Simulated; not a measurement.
**Mg3CdS4: rattling a relaxed structure**

It was reached by relaxing an invented guess, and it needn't be the stable form of this composition.

Level of theory: DFT PBE, scalar-relativistic, plane waves, PAW. Plane waves to 420 eV, a k mesh through Γ of 6×6×2 on the computed 8-atom cell and Gaussian smearing (0.02 eV); no spin polarisation.

The cell below (8 atoms, space group P-4m2 (No. 115)) is relaxed within its symmetry.

```yaml
crystal:
  lattice:
    - [4.07694, 0.00000, 0.00000]
    - [0.00000, 4.07694, 0.00000]
    - [0.00000, 0.00000, 11.45996]
  atoms:
    - { symbol: Mg, position: [0.50000, 0.50000, 0.25558] }
    - { symbol: Mg, position: [0.00000, 0.00000, 0.50000] }
    - { symbol: Mg, position: [0.50000, 0.50000, 0.74442] }
    - { symbol: Cd, position: [0.00000, 0.00000, 0.00000] }
    - { symbol: S, position: [0.50000, 0.00000, 0.37780] }
    - { symbol: S, position: [0.00000, 0.50000, 0.62220] }
    - { symbol: S, position: [0.50000, 0.00000, 0.86547] }
    - { symbol: S, position: [0.00000, 0.50000, 0.13453] }
```

For the test it was strained at random (σ = 1.5 % a component), the atoms were moved at random (σ = 0.15 Å), and all was relaxed again on a coarse 4×4×1 mesh (in the run’s order of axes) with 0.10 eV smearing, with no symmetry imposed.

Task: Does it come back?

Result: It returns, within 1 meV/atom of the unmoved cell on that mesh and with the same symmetry when read at 0.1 Å. No instability shows in this cell; modes of other wave vectors, which need another repeat, aren't tested.

Wall-clock times with 8 atoms in the input, where recorded: PBE single point, 7.7 s; PBE cell relaxation (2 runs), 1.7 to 1.9 min each. They ran on one thread of Intel Xeon at 2.5 GHz (Skylake/Cascade Lake). Launch command: `dft run input.yaml --threads 1 --pin off --max-ram 2560MiB --backend cpu --events-out ev --progress --plain --runs-dir out`. This isn't a like-for-like benchmark. The hosts were shared with other jobs. The program was a development build.
